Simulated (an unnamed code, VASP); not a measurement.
**Al3Pt in VASP and in the unnamed code**

```
Al Pt
1.0
     3.80096    0.00000    0.00000
    -1.90048    3.29173    0.00000
     0.00000    0.00000    5.34050
Al Pt
3 1
Direct
  0.33333 0.66667 0.00000
  0.00000 0.00000 0.50000
  0.66667 0.33333 0.00000
  0.00000 0.00000 0.00000
```

Alike in both runs: task relaxation of cell and atoms; functional PBE; k mesh 6 × 6 × 4; occupations gaussian, width 0.1 eV; no spin polarisation.

```csv
,VASP,unnamed code
version,VASP 6.6.1,unnamed code
potentials or method,"VASP PAW PBE potentials, release 64 (Al, Pt)","scalar-relativistic, plane waves, PAW"
plane-wave cutoff (eV),600,420
valence electrons in the cell,19,27
```

VASP gave:

```
gap on the k mesh at the Fermi level, each at its own relaxed structure (eV) : none
relaxed volume (Å³/atom)                                                     : 21.02
relaxed cell length with the largest relative difference (Å)                 : 4.903
energy change over the relaxation (meV/atom)                                 : -1436
```

Problem. What did the unnamed code give for the same quantities?

Solution. gap on the k mesh at the Fermi level, each at its own relaxed structure (eV): none; relaxed volume (Å³/atom): 21.03; relaxed cell length with the largest relative difference (Å): 4.906; energy change over the relaxation (meV/atom): -1438.

A gap of «none» marks a metal or a gap that the smearing closes. The two sets of potentials don't hold the same shells in valence.

Caveats: the volume moved by over 15 % (VASP). The runs have no spin-orbit coupling, so splittings on Pt are missing.

How long it took:

- unnamed code: 39 s of wall time on 1 thread of an Intel Xeon at 2.5 GHz (Skylake/Cascade Lake), started by `dft run input.yaml --threads 1 --pin off --max-ram 2560MiB --backend cpu --events-out ev --progress --plain --runs-dir out`.

Each time is that of a single run on a shared host, so it is rough. The unnamed code's time covers its whole relaxation, of 9 steps. The unnamed code was a development build.
